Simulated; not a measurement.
Level of theory: DFT PBE, scalar-relativistic, plane waves, PAW. All cells share a 420 eV cutoff and Γ-centred k meshes spaced at most about 0.3 Å⁻¹ (about 0.25 or finer for metals, 2π included). No spin polarisation.

These are static total energies at zero pressure.

Question: Order these relaxed structures of Sn3Te2 by energy, lowest first, with the energy over the lowest of them.
A.

```
CELL_PARAMETERS angstrom
8.66125 0.00000 0.00000
0.00000 8.66125 0.00000
0.00000 0.00000 4.17059
ATOMIC_POSITIONS crystal
Sn 0.14855 0.64855 0.50000
Sn 0.85145 0.35145 0.50000
Sn 0.64855 0.85145 0.50000
Sn 0.35145 0.14855 0.50000
Sn 0.00000 0.00000 0.00000
Sn 0.50000 0.50000 0.00000
Te 0.33705 0.83705 0.00000
Te 0.66295 0.16295 0.00000
Te 0.16295 0.33705 0.00000
Te 0.83705 0.66295 0.00000
```

B.

```
CELL_PARAMETERS angstrom
2.06089 1.18986 11.07134
-2.06089 1.18986 11.07134
0.00000 -2.37971 11.07134
ATOMIC_POSITIONS crystal
Sn 0.60032 0.60032 0.60032
Sn 0.39968 0.39968 0.39968
Sn 0.00000 0.00000 0.00000
Te 0.21393 0.21393 0.21393
Te 0.78607 0.78607 0.78607
```

C.

```
CELL_PARAMETERS angstrom
4.01671 0.00000 0.00000
0.00000 4.01671 0.00000
0.00000 0.00000 18.56836
ATOMIC_POSITIONS crystal
Sn 0.50000 0.50000 0.10151
Sn 0.50000 0.50000 0.30877
Sn 0.50000 0.50000 0.50000
Sn 0.50000 0.50000 0.69123
Sn 0.50000 0.50000 0.89849
Sn 0.00000 0.00000 0.00000
Te 0.00000 0.00000 0.17862
Te 0.00000 0.00000 0.39193
Te 0.00000 0.00000 0.60807
Te 0.00000 0.00000 0.82138
```

D.

```
CELL_PARAMETERS angstrom
2.16740 1.25135 9.66378
-2.16740 1.25135 9.66378
0.00000 -2.50270 9.66378
ATOMIC_POSITIONS crystal
Sn 0.80103 0.80103 0.80103
Sn 0.19897 0.19897 0.19897
Sn 0.00000 0.00000 0.00000
Te 0.40054 0.40054 0.40054
Te 0.59945 0.59945 0.59945
```

E.

```
CELL_PARAMETERS angstrom
4.55694 0.00000 0.00000
0.00000 4.55694 0.00000
0.00000 0.00000 15.13871
ATOMIC_POSITIONS crystal
Sn 0.00000 0.50000 0.39552
Sn 0.00000 0.50000 0.81798
Sn 0.50000 0.00000 0.60448
Sn 0.50000 0.00000 0.18202
Sn 0.50000 0.50000 0.00000
Sn 0.00000 0.00000 0.00000
Te 0.00000 0.50000 0.18466
Te 0.00000 0.50000 0.60393
Te 0.50000 0.00000 0.81534
Te 0.50000 0.00000 0.39607
```

Answer: E (0 meV/atom), D (29 meV/atom), B (75 meV/atom), C (90 meV/atom), A (112 meV/atom). Forms: E P4/nmm; D anti-tetradymite type, R-3m; B R-3m; C P4/mmm; A P4/mbm. Counting Te atoms around Sn (those within 1.25 times the shortest such distance or 1.15 times the sum of covalent radii; a plus sign parts nearer from farther groups; the shortest distance is added where it is long for a bond; a slash parts the counts of unlike sites): E has Sn 4 from 3.6 Å/5/6; D has Sn 3/6; B has Sn 3/6 from 4.6 Å; C has Sn 2 from 3.3 Å/4/4+4/8 from 3.5 Å; A has Sn 4/2+4. All come from invented guesses.

For metals, differences of a few meV/atom aren't resolved. No dispersion correction is applied, so the spacing and binding between layers, chains or molecules are poorly described (R-3m at 32.6 Å³/atom), and this can change margins and order among such cells. These runs have no spin–orbit coupling, which can matter for Te. Cells relaxed within their symmetry can be saddle points. Some candidate types were left out of the draw beforehand, so a known form may be missing.
